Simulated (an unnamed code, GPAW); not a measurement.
# BAs with GLLB-SC from a Python script

These are simulated results from GPAW 26.7.0, not measurements. The cell was built from a prototype and was relaxed with r2SCAN in plane waves (unnamed code). Not every such cell is a known phase. All runs are without spin polarisation.

Space group P6_3mc (No. 186), hexagonal; conventional cell a = 3.365 Å, c = 5.575 Å, 13.67 Å³ an atom. B is surrounded by 4 As at 2.07–2.09 Å; As is surrounded by 4 B at 2.07–2.09 Å.

GLLB-SC is a model potential. Its fundamental gap is the Kohn-Sham gap plus a derivative discontinuity, which the script evaluates at the band edges among the listed k points. Its total energy isn't variational and serves nothing here.

run.py reads:

```python
import json
from ase import Atoms
from gpaw import GPAW, PW, FermiDirac

atoms = Atoms(['B', 'B', 'As', 'As'],
              cell=[[3.36545457, 0.0, 0.0], [-1.68272728, 2.91456915, 0.0], [0.0, 0.0, 5.57518118]],
              scaled_positions=[[0.333333333, 0.666666667, 0.000432618], [0.666666667, 0.333333333, 0.500432618], [0.333333333, 0.666666667, 0.374567382], [0.666666667, 0.333333333, 0.874567382]],
              pbc=True)
calc = GPAW(mode=PW(400), xc='GLLBSC', kpts={'size': (6, 6, 4), 'gamma': True},
            occupations=FermiDirac(0.02), maxiter=100, legacy_gpaw=True, txt='gpaw.txt')
atoms.calc = calc
res = {'energy': atoms.get_potential_energy(force_consistent=True)}
res['electrons'] = calc.get_number_of_electrons()
res['k'] = calc.get_ibz_k_points().tolist()
res['levels'] = [calc.get_eigenvalues(kpt=i).tolist() for i in range(len(res['k']))]
points = [[0.0, 0.0, 0.0], [0.5, 0.0, 0.0], [0.333333, 0.333333, 0.0], [0.0, 0.0, 0.5], [0.5, 0.0, 0.5], [0.333333, 0.333333, 0.5], [0.0, 0.5, 0.0]]
bands = calc.fixed_density(kpts=points, symmetry='off', nbands=round(res['electrons']) // 2 + 6, convergence={'bands': -2}, txt='bands.txt')
res['points'] = [bands.get_eigenvalues(kpt=i).tolist() for i in range(len(points))]
homo, lumo = bands.get_homo_lumo()
potential = calc.hamiltonian.xc.response.calculate_discontinuity_potential(homo, lumo)
res['discontinuity'] = bands.hamiltonian.xc.response.calculate_discontinuity(potential)
json.dump(res, open('results.json', 'w'))
print('free energy (eV):', round(res['energy'], 5))
```

Command: `python run.py`.

The log gpaw.txt, trimmed of paths, versions and times, then the last line on the terminal. An iter line gives the energy in eV and the logarithms of the changes of orbitals (plane waves alone) and density (c: converged):

```
___ ___ ___ _ _ _
 |   |   |_  | | | |

 | | | | | . | | | |

 |__ |  _|___|_____|  26.7.0
 |___|_|

Input parameters:
  kpts: {gamma: True,
         size: (6, 6, 4)}
  maxiter: 100
  mode: {ecut: 400.0,
         name: pw}
  occupations: {fixmagmom: False,
                name: fermi-dirac,
                width: 0.02}
  xc: GLLBSC

System changes: positions, numbers, cell, pbc, initial_charges, initial_magmoms

Initialize ...

species:
  B:
    name:    Boron
    Z:       5.0
    valence: 3
    core:    2
    charge:  0.0  # [|e|]
    compensation charges:
      type: gauss
      rc: 0.20  # [Å]
      lmax: 2
    cutoffs:
      filter: 1.14  # [Å]
      core: 1.38  # [Å]
    projectors
    | kind |    occ | energy [eV] | rcut [Å] |

    |------|--------|-------------|----------|

    |   2s |  2.000 |     -10.319 |    0.635 |

    |   2p |  1.000 |      -4.115 |    0.635 |

    |    s |        |      16.892 |    0.635 |

    |    p |        |      23.096 |    0.635 |

    |    d |        |       0.000 |    0.635 |

    Using partial waves for B as LCAO basis

  As:
    name:    Arsenic
    Z:       33.0
    valence: 5
    core:    28
    charge:  0.0  # [|e|]
    compensation charges:
      type: gauss
      rc: 0.33  # [Å]
      lmax: 2
    cutoffs:
      filter: 1.87  # [Å]
      core: 2.96  # [Å]
    projectors
    | kind |    occ | energy [eV] | rcut [Å] |

    |------|--------|-------------|----------|

    |   4s |  2.000 |     -16.478 |    1.058 |

    |   4p |  3.000 |      -7.456 |    1.058 |

    |    s |        |      10.734 |    1.058 |

    |    p |        |      19.755 |    1.058 |

    |    d |        |       0.000 |    1.058 |

    Using partial waves for As as LCAO basis

Reference energy: -124249.004131  # eV

Spin-paired calculation

Convergence criteria:
 Maximum [total energy] change in last 3 cyles: 0.0005 eV / valence electron
 Maximum integral of absolute [dens]ity change: 0.0001 electrons / valence electron
 Maximum integral of absolute [eigenst]ate change: 4e-08 eV^2 / valence electron
 Maximum number of scf [iter]ations: 100
 (Square brackets indicate name in SCF output, whereas a 'c' in
 the SCF output indicates the quantity has converged.)

Symmetries present (total): 2

  ( 1  1  0)  ( 1  0  0)
  ( 0 -1  0)  ( 0  1  0)
  ( 0  0  1)  ( 0  0  1)

144 k-points: 6 x 6 x 4 Monkhorst-Pack grid + [1/12,1/12,1/8]
47 k-points in the irreducible part of the Brillouin zone
       k-points in crystal coordinates                weights
   0:     0.00000000    0.00000000    0.00000000          1/144
   1:     0.00000000    0.00000000    0.25000000          2/144
   2:     0.00000000    0.00000000    0.50000000          1/144
   3:     0.16666667   -0.33333333    0.00000000          2/144
   4:     0.16666667   -0.33333333    0.25000000          4/144
   5:     0.16666667   -0.33333333    0.50000000          2/144
   6:     0.16666667   -0.16666667   -0.25000000          4/144
   7:     0.16666667   -0.16666667    0.00000000          4/144
   8:     0.16666667   -0.16666667    0.25000000          4/144
   9:     0.16666667   -0.16666667    0.50000000          4/144
          ...
  46:     0.50000000    0.50000000    0.50000000          2/144

Wave functions: Plane wave expansion
  Cutoff energy: 400.000 eV
  Number of coefficients (min, max): 968, 1014
  Pulay-stress correction: 0.000000 eV/Ang^3 (de/decut=0.000000)
  Using FFTW library
  ScaLapack parameters: grid=1x1, blocksize=None
  Wavefunction extrapolation:
    Improved wavefunction reuse through dual PAW basis

Occupation numbers: Fermi-Dirac:
  width: 0.0200  # eV

Eigensolver
   Davidson(niter=2)

Densities:
  Coarse grid: 16*16*27 grid
  Fine grid: 32*32*54 grid
  Total Charge: 0.000000

Density mixing:
  Method: separate
  Backend: msr1
  Linear mixing parameter: 0.05
  old densities: 10
  Width of damping distribution: 1.1
  Damping of long wavelength oscillations: 20

Hamiltonian:
  XC and Coulomb potentials evaluated on a 32*32*54 grid
  Using the GLLBSC Exchange-Correlation functional
  External potential:
    NoExternalPotential

XC parameters: GLLBSC functional being used consists of
  -----------------------------------------------------------------------
  | Weight | Module     | Description                                   |

  -----------------------------------------------------------------------
  |  1.000 | SCREENING  | GGA_X_PBE_SOL with 2 nearest neighbor stencil |

  |  1.000 | RESPONSE   | eps=0.0500 eV                                 |

  |  1.000 | XC         | GGA_C_PBE_SOL with 2 nearest neighbor stencil |

  -----------------------------------------------------------------------

Total number of cores used: 1

Number of atoms: 4
Number of atomic orbitals: 16
Number of bands in calculation: 14
Number of valence electrons: 16
Bands to converge: occupied

... initialized

Initializing position-dependent things.

Density initialized from atomic densities
Creating initial wave functions:
  14 bands from LCAO basis set
Positions:
   0 B      0.000000    1.943046    0.002412    ( 0.0000,  0.0000,  0.0000)
   1 B      1.682727    0.971523    2.790003    ( 0.0000,  0.0000,  0.0000)
   2 As     0.000000    1.943046    2.088281    ( 0.0000,  0.0000,  0.0000)
   3 As     1.682727    0.971523    4.875872    ( 0.0000,  0.0000,  0.0000)

Unit cell:
           periodic     x           y           z      points  spacing
  1. axis:    yes    3.365455    0.000000    0.000000    16     0.1822
  2. axis:    yes   -1.682727    2.914569    0.000000    16     0.1822
  3. axis:    yes    0.000000    0.000000    5.575181    27     0.2065

  Lengths:   3.365455   3.365455   5.575181
  Angles:   90.000000  90.000000 120.000000

Effective grid spacing dv^(1/3) = 0.1993

iter:   1   -22.707684
iter:   2   -25.234479   -0.93  -0.81
iter:   3   -24.777788   -2.51  -0.75
iter:   4   -24.325434   -1.44  -0.88
iter:   5   -24.352369   -2.73  -1.36
iter:   6   -24.350627   -3.31  -1.43
iter:   7   -24.354929c  -2.93  -1.56
iter:   8   -24.351759c  -3.32  -1.65
iter:   9   -24.353924c  -4.59  -1.60
iter:  10   -24.353896c  -5.33  -1.62
iter:  11   -24.353882c  -4.87  -1.62
iter:  12   -24.327288   -3.10  -1.63
iter:  13   -24.255821   -3.37  -2.05
iter:  14   -24.263765   -4.20  -2.38
iter:  15   -24.262167c  -5.89  -3.27
iter:  16   -24.261674c  -5.88  -3.45
iter:  17   -24.261201c  -7.62c -3.52
iter:  18   -24.260692c  -6.82  -3.80
iter:  19   -24.260800c  -8.98c -4.45c

Converged after 19 iterations.

Energy contributions relative to reference atoms: (reference = -124249.004131)

Kinetic:        +74.429093
Potential:      -67.240916
External:        +0.000000
XC:             -31.685343
Entropy (-ST):   -0.000000
Local:           +0.236366
SIC:             +0.000000
--------------------------
Free energy:    -24.260800
Extrapolated:   -24.260800

GLLBSC response reference energy: 7.85298 eV (from HOMO)

Showing only first 2 kpts
 Kpt  Band  Eigenvalues  Occupancy
  0     6      7.85295    2.00000
  0     7      7.85297    2.00000
  0     8     10.00893    0.00000
  0     9     10.68631    0.00000

  1     6      7.39133    2.00000
  1     7      7.39134    2.00000
  1     8     10.20451    0.00000
  1     9     11.15735    0.00000

Fermi level: 8.24922

Gap: 1.193 eV
Transition (v -> c):
  (s=0, k=0, n=7, [0.00, 0.00, 0.00]) -> (s=0, k=44, n=8, [0.50, 0.50, 0.00])
Direct/indirect transitions are different
Direct gap: 2.156 eV
Transition at: (s=0, k=0, n=7, [0.00, 0.00, 0.00])

free energy (eV): -24.2608
```

The gap in the log is over the mesh alone; results.json adds the listed points. GLLB-SC gives a gap of 1.64 eV (1.193 eV Kohn-Sham over the listed points plus 0.451 eV discontinuity). On the same cell, plane-wave PBE (unnamed code, 12×12×6 k points and the special points) gives a gap of 1.14 eV and r2SCAN a gap of 1.33 eV; on shared hosts these took about 8.6 and 21 core-seconds on the 4-atom cell. Semilocal gaps usually lie below measured ones.

The runs are scalar-relativistic, without spin-orbit coupling.
